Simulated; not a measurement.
Y3F: from a trial structure to a relaxed crystal

Theory: DFT PBE, scalar-relativistic, plane waves, PAW. Cutoff 420 eV, Γ-centred k mesh, Gaussian smearing, no spin polarisation in the final step.

The start puts Y3F on the anti-BiF3 (D0_3) structure type (Fm-3m, No. 225), with F in place of Bi, Y in place of F, at a guessed volume.

```xyz
4
Lattice="0.0000 3.7287 3.7287 3.7287 0.0000 3.7287 3.7287 3.7287 0.0000" Properties=species:S:1:pos:R:3 pbc="T T T"
Y     3.7287    3.7287    3.7287
Y     1.8643    1.8643    1.8643
Y     5.5930    5.5930    5.5930
F     0.0000    0.0000    0.0000
```

Cell and atoms relax at zero pressure; the relaxation can't lower the symmetry of the start.

The zero of energy is the elements' standard structures at the same level (F₂ as a molecule); no fitted shifts are applied.

(1) Describe the relaxed structure.

(2) What are its volume, energy, density and gap?

Answers

(1) It keeps Fm-3m (No. 225). The result has the BiF3 (D0_3) structure. Conventional cell: a = 7.673 Å. Y on Wyckoff site b (1 atom of the primitive cell) is coordinated by 8 Y at 3.32 Å and 6 F at 3.84 Å; around Y on Wyckoff site c (2 atoms of the primitive cell) lie 4 F at 3.32 Å, 4 Y at 3.32 Å and 6 Y at 3.84 Å; F is coordinated by 8 Y at 3.32 Å and 6 Y at 3.84 Å.

```cif
data_structure
_symmetry_space_group_name_H-M 'Fm-3m'
_symmetry_Int_Tables_number 225
_cell_length_a 7.6733
_cell_length_b 7.6733
_cell_length_c 7.6733
_cell_angle_alpha 90.000
_cell_angle_beta 90.000
_cell_angle_gamma 90.000
_cell_volume 451.80
loop_
_atom_site_label
_atom_site_type_symbol
_atom_site_symmetry_multiplicity
_atom_site_Wyckoff_symbol
_atom_site_fract_x
_atom_site_fract_y
_atom_site_fract_z
_atom_site_occupancy
Y1 Y 4 b 0.50000 0.00000 0.00000 1
Y2 Y 8 c 0.25000 0.75000 0.75000 1
F1 F 4 a 0.00000 0.00000 0.00000 1
```

(2) The volume per atom is 28.24 Å³, the density is 4.20 g/cm³ and the energy over the elements is -0.05 eV/atom. The gap on the 10×10×10 mesh is 0 eV (a metal).

The final run used a 10×10×10 mesh on its 4-atom cell and 0.10 eV smearing. The k mesh leaves about 4 meV/atom of noise in metals. A structure relaxed within its symmetry needn't be a true minimum. The steps took of the order of 40 core-seconds in all.

Cost: 3 runs of about 0.65 core-minutes in all, on Intel Xeon 6975P-C (Granite Rapids) (shared hosts).